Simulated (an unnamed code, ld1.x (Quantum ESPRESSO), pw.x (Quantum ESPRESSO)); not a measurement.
**Equation-of-state test of one PAW potential (tantalum (Ta))**

ld1.x (Quantum ESPRESSO) 7.5 input, shortened:

```
&input
   title='Ta', zed=73., rel=1, dft='PBESOL', iswitch=3,
   config='[Xe] 4f14 5d3 6s2 6p0'
 /
 &inputp
   pseudotype=3, lpaw=.true., tm=.true., lloc=-1, rcloc=1.30,
   nlcc=.true., rcore=1.55,
   which_augfun='PSQ', rmatch_augfun_nc=.true.
 /
6
5S  1  0   2.00   0.00  1.40  1.90  0.0
6S  2  0   2.00   0.00  1.40  1.90  0.0
5P  2  1   6.00   0.00  2.45  2.60  0.0
6P  3  1   0.00   0.00  2.45  2.60  0.0
5D  3  2   3.00   0.00  1.30  1.60  0.0
5D  3  2   0.00   0.10  1.30  1.60  0.0
 &test
   configts(1)='5s2 5p6 5d3 6s2 6p0'
 /
```

Atomic tests: cutoffs needed: 35 Ry and 45 Ry (the cutoffs (Ry, on a coarse ladder) from which the occupation-weighted sum of valence levels, in a spherical-Bessel basis at the reference potential, stays within 10 and 1 mRy of its value at 400 Ry); ghost test: no extra level below or beside the all-electron valence levels (s, p, d, f tested) (spherical-Bessel basis up to 400 Ry, 20 bohr box); configuration tests: 1 of 7 tests not solved or not reliable.

Crystal test: fcc Ta in pw.x 7.5, no spin, 14³ k-points, Fermi–Dirac smearing 0.01 Ry, cutoffs 55/440 Ry. The reference is all-electron LAPW (unnamed code) with the same functional, mesh and smearing; V0 and B0 come from Birch–Murnaghan fits to the pressures at five volumes. Errors are pseudo minus all-electron; Δ is the rms difference of the E(V) curves that follow from these fits, minima aligned, over ±6 % about the mean V0. Mesh and smearing are coarse, so the numbers serve the comparison and aren't converged zero-temperature values; the lattice is a test structure that the element need not adopt.

All-electron: a0 = 4.177 Å (V0 = 18.22 Å³/atom), B0 = 198.7 GPa.

How far does the potential miss the all-electron equation of state?

mean pressure error (GPa): -2.86; a0 (Å): 4.157; a0 error (%): -0.49; B0 error (%): +0.3; Δ (meV/atom): 11.7. Atomic configuration tests: 1 of 7 tests not solved or not reliable.

```
V (Å³/atom)  P all-electron (GPa)  P pseudo (GPa)
     17.367                 10.42            7.05
     17.824                  4.57            1.47
     18.281                 -0.64           -3.47
     18.738                 -5.27           -7.88
     19.195                 -9.40          -11.78
```

At the middle volume, how do free energy and pressure move when the wave cutoff is lowered (ecutrho held at 440 Ry)?

```json
{"cutoff (Ry)": "25", "shift of F (meV/atom)": "+471.5", "shift of P (GPa)": "-13.71"}
{"cutoff (Ry)": "33", "shift of F (meV/atom)": "+86.2", "shift of P (GPa)": "-3.74"}
{"cutoff (Ry)": "44", "shift of F (meV/atom)": "+4.7", "shift of P (GPa)": "-0.29"}
```

The run at the middle volume (104 k-points, 8 iterations) took about 25 s on one core of a shared host (Neoverse-V1, 32 threads, 247 GiB, load 11).
